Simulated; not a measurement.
## Relaxation path: Ti2S (1T layer)

DFT, PBEsol, PAW with the program's default frozen-core files, scalar-relativistic; a Γ-centred 15×15×1 k mesh, Fermi–Dirac smearing of 0.03 eV, no spin polarisation. The run relaxes the plane's vectors and the atoms.

Command: `dft run input.yaml --threads 1 --pin off --max-ram 3584MiB --backend cpu --events-out ev --progress --plain --runs-dir out` It took 60 s on 1 thread of Intel(R) Xeon(R) 6975P-C (Granite Rapids) (shared host), peak memory 0.65 GiB.

```yaml
crystal:
  lattice:
    - [3.604, 0.0, 0.0]
    - [-1.802, 3.1211555552, 0.0]
    - [0.0, 0.0, 22.0]
  atoms:
    - { symbol: S, position: [0.0, 0.0, 0.5] }
    - { symbol: Ti, position: [0.3333333333, 0.6666666667, 0.5722727273] }
    - { symbol: Ti, position: [0.6666666667, 0.3333333333, 0.4277272727] }
  periodic: [true, true, false]
kpoints:
  mp_grid: { grid: [15, 15, 1] }
scf:
  occupations: { method: fermi_dirac, width: 0.03 }
hamiltonian:
  xc: pbesol
  pseudopotentials: { kind: paw }
output:
  forces: true
  stress: true
relax:
  f_tol: 0.01
  max_steps: 60
  cell: {}
```

The program lengthens the vector along the normal, which doesn't repeat.

Each step lists its free energy a cell above the last geometry, the cell vectors (Å), and Cartesian positions (Å) with forces (eV/Å).

The first step:

```
step 1  dF = 2005.90 meV
  cell 3.6040 0.0000 0.0000  -1.8020 3.1212 0.0000  0.0000 0.0000 30.1600
  S 0.0000 0.0000 11.0000   0.0000 0.0000 0.0000
  Ti 0.0000 2.0808 12.5900   0.0000 0.0000 -2.5584
  Ti 1.8020 1.0404 9.4100   0.0000 0.0000 2.5584
```

The PAW files were made under PBE.

Q: Where does the relaxation end, and by which steps?

A: After 7 geometries, with a shortest distance of 2.291 Å. The further steps:
```
step 2  dF = 867.73 meV
  cell 3.5500 0.0000 0.0000  -1.7750 3.0744 0.0000  0.0000 0.0000 30.1600
  S 0.0000 0.0000 11.0000   0.0000 0.0000 0.0000
  Ti 0.0000 2.0496 12.3991   0.0000 0.0000 -1.9980
  Ti 1.7750 1.0248 9.6009   0.0000 0.0000 1.9980
step 3  dF = 152.45 meV
  cell 3.4928 0.0000 0.0000  -1.7464 3.0248 0.0000  0.0000 0.0000 30.1600
  S 0.0000 0.0000 11.0000   0.0000 0.0000 0.0000
  Ti 0.0000 2.0166 12.2055   0.0000 0.0000 -0.5663
  Ti 1.7464 1.0083 9.7945   0.0000 0.0000 0.5663
step 4  dF = 23.69 meV
  cell 3.3412 0.0000 0.0000  -1.6706 2.8936 0.0000  0.0000 0.0000 30.1600
  S 0.0000 0.0000 11.0000   0.0000 0.0000 0.0000
  Ti 0.0000 1.9291 12.1945   0.0000 0.0000 0.5455
  Ti 1.6706 0.9645 9.8055   0.0000 0.0000 -0.5455
step 5  dF = 2.83 meV
  cell 3.3207 0.0000 0.0000  -1.6603 2.8758 0.0000  0.0000 0.0000 30.1600
  S 0.0000 0.0000 11.0000   0.0000 0.0000 0.0000
  Ti 0.0000 1.9172 12.2610   0.0000 0.0000 -0.1294
  Ti 1.6603 0.9586 9.7390   0.0000 0.0000 0.1294
step 6  dF = 0.17 meV
  cell 3.3406 0.0000 0.0000  -1.6703 2.8930 0.0000  0.0000 0.0000 30.1600
  S 0.0000 0.0000 11.0000   0.0000 0.0000 0.0000
  Ti 0.0000 1.9287 12.2402   0.0000 0.0000 -0.0164
  Ti 1.6703 0.9643 9.7598   0.0000 0.0000 0.0164
step 7  dF = 0.00 meV
  cell 3.3359 0.0000 0.0000  -1.6680 2.8890 0.0000  0.0000 0.0000 30.1600
  S 0.0000 0.0000 11.0000   0.0000 0.0000 0.0000
  Ti 0.0000 1.9260 12.2414   0.0000 0.0000 -0.0013
  Ti 1.6680 0.9630 9.7586   0.0000 0.0000 0.0013
step 8  dF = 0.73 meV  (same geometry on a basis chosen anew; earlier energies don't compare to the last digit)
  cell 3.3359 0.0000 0.0000  -1.6680 2.8890 0.0000  0.0000 0.0000 30.1600
  S 0.0000 0.0000 11.0000   0.0000 0.0000 0.0000
  Ti 0.0000 1.9260 12.2414   0.0000 0.0000 -0.0010
  Ti 1.6680 0.9630 9.7586   0.0000 0.0000 0.0010
```
